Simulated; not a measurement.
# Structure optimisation: magnesium, A15

Level of theory: DFT, RPBE, plane waves (420 eV) with PAW, scalar-relativistic. The PAW files were generated under PBE, with cores re-solved for the functional.

k-point mesh 5×5×5, Fermi-Dirac smearing 0.1 eV, no spin polarisation. Cell and atoms relax.

Starting structure:

```xyz
8
Lattice="5.7072 0.0000 0.0000 0.0000 5.7072 0.0000 0.0000 0.0000 5.7072" Properties=species:S:1:pos:R:3 pbc="T T T"
Mg    0.0000    0.0000    0.0000
Mg    2.8536    2.8536    2.8536
Mg    1.4268    0.0000    2.8536
Mg    4.2804    0.0000    2.8536
Mg    2.8536    1.4268    0.0000
Mg    2.8536    4.2804    0.0000
Mg    0.0000    2.8536    1.4268
Mg    0.0000    2.8536    4.2804
```

**Question.** What cell does the relaxation end in?

**Answer.** Pm-3n with a = 5.789 Å; 24.24 Å³ per atom against 23.24 at the start (4.3 %).

**Question.** How much energy does the relaxation gain?

**Answer.** 4.6 meV per atom.

The RPBE relaxation behind this (8 atoms in its input) needed 4.4 s (wall time) on 4 threads of Arm Neoverse V1, with a peak memory of 0.49 GiB. The host was shared, so the time is rough. The program was a development build.
